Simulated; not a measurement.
# Which arrangement of a defect in bixbyite In2O3 is lowest?

Calculated with an electronic-structure code (density functional theory, PAW, plane waves); no spin–orbit coupling unless a column names it. Supercell In33O48, charge +3, a = 10.161 Å, b = 10.161 Å, c = 10.161 Å, α = 90.00°, β = 90.00°, γ = 90.00°, the single k point (¼, ¼, ¼) without its symmetry partners. All starts hold the same atoms, so total energies compare directly. Each was relaxed with PBEsol in a fixed cell; other functionals are single points on PBEsol atoms.

Starts (places in fractions of the cell):
- start 1: In started at a second open point at (0.500, 0.500, 0.500)
- start 2: In started in the widest void at (0.612, 0.613, 0.620)

Question: Which start is likely to end lowest, and by about how much?

Answer: PBEsol: start 2, by 0.57 eV over the next; HSE06: start 2, by 0.51 eV over the next.

```tsv
start	PBEsol energy above the lowest (eV)	HSE06 energy above the lowest (eV)	moment (μB; PBEsol, HSE06)	nearest atoms at the end (Å)
start 1	0.57	0.51	0 (no spin)	O 2.17, O 2.17, O 2.17, O 2.17
start 2	0.00	0.00	0 (no spin)	O 2.16, O 2.16, O 2.16, O 2.27
```

The functionals agree on the lowest. By HSE06 the Boltzmann weight of the second against the lowest is about 0.003 at 1000 K, before site counts and vibrations.

Nearest atoms count from the first placed atom, else from the first vacant site. Each end is a point of small forces, not tested as a minimum, and a lower structure may exist that no start reached.

Wall time of the runs with 81 atoms in the input: PBEsol relaxation (2 runs), 4.7 to 7.7 s each; HSE06 single point (2 runs), 28 to 39 s each. They ran on one NVIDIA GB200 or GB300 GPU, with 8 threads of Arm Neoverse V2. The times give a sense of scale, and aren't a controlled comparison. The hosts were shared, so the times are rough. The program was a development build.
